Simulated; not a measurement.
Equation of state of magnesium, fcc

Computed with DFT, RPBE, plane waves (420 eV) with PAW, scalar-relativistic. (PAW data from PBE, frozen cores regenerated.)

The cell is scaled uniformly from the relaxed one, with fractional coordinates and shape fixed. Energies are extrapolated to zero smearing, pressures are those at the given smearing. Magnetic state: spin not included.

```
V (Å³/atom)  E − E₀ (meV/atom)  P (GPa)
     21.021               44.5     5.55
     21.977               18.4     3.33
     22.932                4.3     1.52
     23.888                0.0     0.04
     24.843                3.7    -1.18
     25.799               14.1    -2.17
     26.754               29.8    -2.99
```

(1) Fit a third-order Birch-Murnaghan equation.

Results:

(1) V₀ = 23.89 Å³/atom, B₀ = 34 GPa, B₀′ = 4.0.

Cost: 7 timed runs behind this (RPBE equation of state) took 0.65 to 1.2 s of wall time each (median 0.84 s), on 2 threads of Arm Neoverse V1. The hosts were shared, so the times are rough. The program was a development build.
